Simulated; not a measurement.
A plane-wave DFT run (scalar-relativistic PAW potentials unless the input names others): input and command.

```yaml
crystal:
  lattice:
    - [1.6155082649, 0.9327141316, 7.603415631]
    - [-1.6155082649, 0.9327141316, 7.603415631]
    - [0.0, -1.8654282633, 7.603415631]
  atoms:
    - { symbol: Nb, position: [0.0, 0.0, 0.0] }
    - { symbol: Nb, position: [0.2177688094, 0.2177688094, 0.2177688094] }
    - { symbol: Nb, position: [0.7822311906, 0.7822311906, 0.7822311906] }
    - { symbol: B, position: [0.3934633019, 0.3934633019, 0.3934633019] }
    - { symbol: B, position: [0.6065366981, 0.6065366981, 0.6065366981] }
basis:
  ecutwfc: 420
kpoints:
  mp_grid: { grid: [12, 12, 12] }
hamiltonian:
  xc: pbe
scf:
  occupations: { method: gaussian, width: 1.0 }
  max_iter: 80
output:
  forces: true
  eigenvalues: true
  stress: true
relax:
  adjacent_minimum: "off"
  f_tol: 0.01
  max_steps: 80
  cell: { stress_tol: 0.05 }
```

```bash
dft run input.yaml --threads 1 --pin off --max-ram 2560MiB --backend cpu --events-out ev --progress --plain --runs-dir out
```

Abridged log:
```
Basis set: ecut = 420 eV, 1357 PW (Γ), FFT grids on a1−a3, a2−a3, a3, exchange–correlation on 48×48×108 points (8 copies of the dense FFT grid, shifted against one another)
Bands: 32, of which v1, the nominal top of the filled ones, is band 23 counted from 1 (22 counted from 0)
Symmetry: 12 space group operations
k-points: 189 of 1728
SCF iter   1: F=—  HF=-13971.559177 eV  |F-HF|=—  |Δ(HF+E_count)|=         —  Δρ=8.63e-3  dr2=4.01e-1  ethr=1.77e-3  ⟨swp⟩=5.0  Hψ=24168  notcnv=0
SCF iter   2: F=—  HF=-13971.537156 eV  |F-HF|=—  |Δ(HF+E_count)|=   2.20e-2  Δρ=4.92e-3  dr2=1.45e-1  ethr=8.91e-4  ⟨swp⟩=1.0  Hψ=7560  notcnv=0
SCF iter   3: F=—  HF=-13971.525517 eV  |F-HF|=—  |Δ(HF+E_count)|=   1.16e-2  Δρ=6.36e-4  dr2=5.05e-4  ethr=3.21e-4  ⟨swp⟩=1.4  Hψ=6140  notcnv=0
SCF iter   4: F=—  HF=-13971.525243 eV  |F-HF|=—  |Δ(HF+E_count)|=   2.74e-4  Δρ=2.33e-4  dr2=1.69e-4  ethr=1.12e-6  ⟨swp⟩=2.0  Hψ=8165  notcnv=0
SCF iter   5: F=—  HF=-13971.525223 eV  |F-HF|=—  |Δ(HF+E_count)|=   2.05e-5  Δρ=6.07e-5  dr2=3.50e-6  ethr=3.75e-7  ⟨swp⟩=2.0  Hψ=6898  notcnv=0
SCF iter   6: F=—  HF=-13971.525219 eV  |F-HF|=—  |Δ(HF+E_count)|=   3.29e-6  Δρ=1.31e-5  dr2=2.22e-7  ethr=7.78e-9  ⟨swp⟩=2.1  Hψ=8207  notcnv=0
SCF iter   7: F=-13971.525219 eV  HF=-13971.525219 eV  |F-HF|=7.21e-9  |Δ(HF+E_count)|=   3.20e-8  Δρ=2.85e-6  dr2=1.05e-8  ethr=2.22e-10  ⟨swp⟩=5.0  Hψ=19586  notcnv=0
SCF 1 converged in 7 iterations: F = -13971.525219 eV  dr2 = 1.05e-8
relax step   1: F+E_penalty+E_count = -13971.52521920 eV  Δ(F+E_penalty+E_count) = +0.000e0 eV  max|allowed force component| = 4.273e-1 eV/Å  Δτ_max = 0.0000 Å  P = +1.721 GPa  Ω = 68.741 Å³  (7 SCF iters, dr2 threshold 1.00e-7 eV, accepted)
Crystal: 5 atoms, lattice volume = 72.677 Å³
Basis set: ecut = 420 eV, 1461 PW (Γ), FFT grids on a1−a3, a2−a3, a3, exchange–correlation on 48×48×108 points (8 copies of the dense FFT grid, shifted against one another)
Initial density: handed on by an earlier stage of this run
Initial wavefunctions: those handed on with the density
SCF iter   1: F=—  HF=-13971.533088 eV  |F-HF|=—  |Δ(HF+E_count)|=         —  Δρ=2.17e-2  dr2=1.68e0  ethr=3.10e-3  ⟨swp⟩=5.3  Hψ=24019  notcnv=0
   ...
SCF iter   1: F=—  HF=-13971.546221 eV  |F-HF|=—  |Δ(HF+E_count)|=         —  Δρ=3.75e-5  dr2=8.93e-8  ethr=2.12e-8  ⟨swp⟩=3.8  Hψ=42223  notcnv=0
SCF iter   2: F=—  HF=-13971.546221 eV  |F-HF|=—  |Δ(HF+E_count)|=   1.83e-7  Δρ=1.97e-5  dr2=2.33e-8  ethr=1.98e-10  ⟨swp⟩=2.2  Hψ=9970  notcnv=0
SCF iter   3: F=—  HF=-13971.546221 eV  |F-HF|=—  |Δ(HF+E_count)|=   2.86e-7  Δρ=9.35e-7  dr2=2.73e-10  ethr=5.17e-11  ⟨swp⟩=2.0  Hψ=10084  notcnv=0
SCF iter   4: F=-13971.546221 eV  HF=-13971.546221 eV  |F-HF|=3.64e-12  |Δ(HF+E_count)|=  1.82e-10  Δρ=1.15e-7  dr2=7.42e-12  ethr=1.00e-12  ⟨swp⟩=2.1  Hψ=7451  notcnv=0
SCF iter   5: F=-13971.546221 eV  HF=-13971.546221 eV  |F-HF|=0.00e0  |Δ(HF+E_count)|=    0.00e0  Δρ=2.26e-8  dr2=6.31e-13  ethr=1.00e-12  ⟨swp⟩=1.0  Hψ=6048  notcnv=0
SCF iter   6: F=-13971.546221 eV  HF=-13971.546221 eV  |F-HF|=0.00e0  |Δ(HF+E_count)|=    0.00e0  Δρ=4.84e-9  dr2=2.35e-14  ethr=1.00e-12  ⟨swp⟩=1.0  Hψ=6048  notcnv=0
SCF iter   7: F=-13971.546221 eV  HF=-13971.546221 eV  |F-HF|=0.00e0  |Δ(HF+E_count)|=    0.00e0  Δρ=1.35e-9  dr2=1.50e-15  ethr=1.00e-12  ⟨swp⟩=1.0  Hψ=6048  notcnv=0
SCF iter   8: F=-13971.546221 eV  HF=-13971.546221 eV  |F-HF|=0.00e0  |Δ(HF+E_count)|=    0.00e0  Δρ=1.77e-10  dr2=1.83e-17  ethr=1.00e-12  ⟨swp⟩=1.0  Hψ=12852  notcnv=0
SCF 6 converged in 8 iterations: F = -13971.546221 eV  dr2 = 1.83e-17
SCF converged after 8 iterations
Free energy (F): -13971.546221 eV
Harris-Foulkes:  -13971.546221 eV  (|F-HF|=0.00e0)
Internal energy: -13970.249250 eV  (E = F + TS)
E sigma→0 (E₀):  -13970.897736 eV
Entropy (-TS):   -1.296971 eV (-259.394 meV/atom)
Fermi energy:    15.595276 eV
--- Forces (eV/Å), atoms counted from 1 ---
  atom   1  Nb     0.00000000     0.00000000     0.00000000
  atom   2  Nb     0.00000000     0.00000000     0.00194793
  atom   3  Nb     0.00000000     0.00000000    -0.00194793
  atom   4  B      0.00000000     0.00000000    -0.00521337
  atom   5  B      0.00000000     0.00000000     0.00521337
--- Stress (GPa, compression-positive) ---
       -0.033154       0.000000       0.000000
        0.000000      -0.033154       0.000000
        0.000000       0.000000      -0.016206
  P = ⅓ Tr σ = -0.0275 GPa (-0.275 kbar)
--- Relaxed structure (5 steps of the walk, 4 accepted, 1 SCFs on fresh bases) ---
  F+E_penalty+E_count = -13971.54622117 eV   max|allowed force component| = 5.213e-3 eV/Å   (the final SCF, on the basis selected at the relaxed cell)
  cell:  # Å, volume = 69.7507 Å³
    - [1.62200628, 0.93646576, 7.65337659]
    - [-1.62200628, 0.93646576, 7.65337659]
    - [0.0, -1.87293152, 7.65337659]
  atoms:
    - { symbol: Nb, position: [0.0, 0.0, 0.0] }
    - { symbol: Nb, position: [0.21947438, 0.21947438, 0.21947438] }
    - { symbol: Nb, position: [0.78052561, 0.78052561, 0.78052561] }
    - { symbol: B, position: [0.39310813, 0.39310813, 0.39310813] }
    - { symbol: B, position: [0.60689186, 0.60689186, 0.60689186] }
```

Q: Find the fault.

A: The fault is a smearing of electronvolts (scf.occupations: {"method": "gaussian", "width": 0.1} → {"method": "gaussian", "width": 1.0}, the first being the value of the sound run). Setting it back cures it. The run converged all the same, with an energy at zero smearing 4.63 meV/atom above the reference's, a relaxed volume of 13.95 Å³/atom, pressure -0.03 GPa, largest force 0.005 eV/Å, no gap on the mesh, so convergence alone doesn't show that an input is right. A reference run from the same start on usual settings converged, and the end of its own relaxation has a relaxed volume of 13.79 Å³/atom, pressure 0.00 GPa, largest force 0.004 eV/Å, no gap on the mesh.

The run took 2.1 min on 1 thread of Arm Neoverse V1, on a shared host, peak memory 0.57 GiB.